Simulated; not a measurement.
**Two states of MnCoO2**

```
Mn Co O
1.0
     1.41734    0.81830    5.93837
    -1.41734    2.45490    0.00000
     1.41734    4.09150   -5.93837
Mn Co O
2 2 4
Direct
  0.00000 0.00000 0.00000
  0.50000 0.00000 0.50000
  0.00000 0.50000 0.50000
  0.50000 0.50000 0.00000
  0.22430 0.11215 0.88785
  0.72430 0.11215 0.38785
  0.27570 0.88785 0.61215
  0.77570 0.88785 0.11215
```

Single point with PBE, with U_eff = 3.65 eV on Co d, U_eff = 3.76 eV on Mn d (all-electron-ortho-atomic projectors). Cutoff 420 eV, PAW datasets, 4×8×4 Γ-centred k mesh, fermi-dirac filling (width 0.1 eV).

State A: Mn1 up, Mn2 up (collinear spin). State B: Mn1 up, Mn2 down (collinear spin).

**Question.** Which state is lower, and how do they differ?

**Answer.** State A is lower by 9.8 meV an atom at zero smearing; in free energy at this smearing B lies +8.5 meV an atom from A. So small a gap isn't resolved on this mesh where a state is a metal.

```csv
state,free energy (meV/atom),largest moment in a small sphere (μB),net moment (μB/cell),gap on mesh (eV),pressure (GPa),largest force (eV/Å)
A,0.0,3.57,8.44,metal,10.9,0.79
B,8.5,3.63,0.00,metal,12.3,0.79
```

Origin: a known structure type with other elements, at an estimated volume, so it need not be a known compound. Caveats: another magnetic order, which this cell may not hold, can open a gap; the k mesh is coarse if the cell is a metal; atoms or cell far from equilibrium.

Time and hardware: of two timed runs behind this (inputs of 8 atoms), the shorter took 2.4 min of wall time and the longer 3.6 min, on one thread of Arm Neoverse V1. Launch command: `dft run input.yaml --threads 1 --pin off --max-ram 2560MiB --backend cpu --events-out ev --progress --plain --runs-dir out`. The hosts were shared with other jobs. The program was a development build.
